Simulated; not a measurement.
**CdTe3: reading a single point**

```
Cd Te
1.0
     6.19370   -0.04296   -0.01233
    -0.04296    6.08737   -0.07812
    -0.01233   -0.07812    6.12953
Cd Te
1 3
Direct
  0.94030 0.00574 0.96830
  0.46353 0.99069 0.51479
  0.00703 0.52782 0.53351
  0.52163 0.50914 0.96941
```

Single point with PBE, no spin polarisation. Cutoff 420 eV, PAW datasets, 3×3×3 Γ-centred k mesh, fermi-dirac filling (width 0.1 eV).

What is the formation energy?

1.25 eV an atom against the elements' usual phases (free molecules for gases, crystals otherwise, with no correction for O₂ or N₂), so at this geometry it isn't bound against them. Relaxing would lower it.

Is there a gap?

It is a metal on this mesh, though the bands barely overlap, with about 8.1 states/eV a cell as the mean within 0.25 eV of the Fermi level, mostly Te p (93 %).

Which atom feels the largest force, and which way?

The largest is on Te4: 0.62 eV/Å, components (0.36, 0.03, -0.50). It makes 65° with the line to a nearest neighbour, Cd1 at 3.96 Å.

What do density and ELF say about some of the short contacts?

Cd–Te at 3.92 Å: least valence density 0.06 e/Å³ and ELF 0.14 there. Te–Te at 3.97 Å: least valence density 0.07 e/Å³ and ELF 0.25 there. These are pseudo-fields; inside the PAW spheres they differ from the all-electron ones.

How is the charge shared?

Bader charges in e: Cd +0.40, Te -0.13. In the mean Cd gives up most and Te takes most.

Origin: a known structure type with other elements, at an estimated volume, so it need not be a known compound. Caveats: many states at the Fermi level without spin polarisation, so a magnetic state may lie lower; the k mesh is coarse if the cell is a metal.

Time and hardware: the run behind this (4 atoms in its input) needed 31 s of wall time on one thread (processor not recorded). The program was a development build.
